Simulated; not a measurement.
Theory: DFT PBE, scalar-relativistic, plane waves, PAW. All cells share a 420 eV cutoff and Γ-centred k meshes spaced at most about 0.3 Å⁻¹ (about 0.25 or finer for metals, 2π included). No spin polarisation.

Temperature and zero-point effects are left out.

Two relaxed structures of Ta₇Ti:

A.

```
CELL_PARAMETERS angstrom
6.61099 0.00000 0.00000
0.00000 6.61099 0.00000
0.00000 0.00000 3.32096
ATOMIC_POSITIONS crystal
Ti 0.00000 0.00000 0.00000
Ta 0.74952 0.25048 0.50000
Ta 0.50000 0.50000 0.00000
Ta 0.25048 0.25048 0.50000
Ta 0.00000 0.50000 0.00000
Ta 0.50000 0.00000 0.00000
Ta 0.25048 0.74952 0.50000
Ta 0.74952 0.74952 0.50000
```

B.

```
CELL_PARAMETERS angstrom
3.31878 0.00000 0.00000
0.00000 3.31878 0.00000
0.00000 0.00000 26.41135
ATOMIC_POSITIONS crystal
Ti 0.00000 0.50000 0.96797
Ti 0.50000 0.00000 0.03203
Ta 0.50000 0.00000 0.40577
Ta 0.00000 0.50000 0.46876
Ta 0.00000 0.50000 0.59423
Ta 0.50000 0.00000 0.53124
Ta 0.50000 0.00000 0.27990
Ta 0.00000 0.50000 0.34269
Ta 0.00000 0.50000 0.72010
Ta 0.50000 0.00000 0.65731
Ta 0.00000 0.50000 0.84640
Ta 0.50000 0.00000 0.78323
Ta 0.50000 0.00000 0.90823
Ta 0.00000 0.50000 0.09177
Ta 0.50000 0.00000 0.15360
Ta 0.00000 0.50000 0.21677
```

Question: Which form is favoured at zero pressure, and by what margin per atom?

Answer: B is lower, by 7 meV/atom. A has Ti and Ta ordered on bcc sites, space group P4/mmm (No. 123), 18.1 Å³/atom and no gap on its mesh; B has Ti and Ta ordered on bcc sites, space group P4/nmm (No. 129), 18.2 Å³/atom and no gap. In A, Ti has 8 Ta at 2.87 Å, 4 Ta at 3.31 Å and 2 Ti at 3.32 Å; Ta on a site of symmetry m2m has 6 Ta at 2.86–2.87 Å, 2 Ti at 2.87 Å and 6 Ta at 3.30–3.32 Å; around Ta on a site of symmetry 4/mmm lie 8 Ta at 2.86 Å and 6 Ta at 3.31–3.32 Å; 1 more site not described. In B, around Ti lie 4 Ta at 2.83 Å, 4 Ti at 2.89 Å, 2 Ta at 3.21–3.27 Å and 4 Ti at 3.32 Å; Ta on its first site is surrounded by 8 Ta at 2.88 Å and 6 Ta at 3.31–3.32 Å; Ta on its second site has 8 Ta at 2.87–2.88 Å and 6 Ta at 3.31–3.33 Å; 5 more sites not described. Both come from invented guesses.

For metals, differences of a few meV/atom aren't resolved. Spin–orbit coupling, which can matter for Ta, is left out. Cells relaxed within their symmetry can be saddle points.
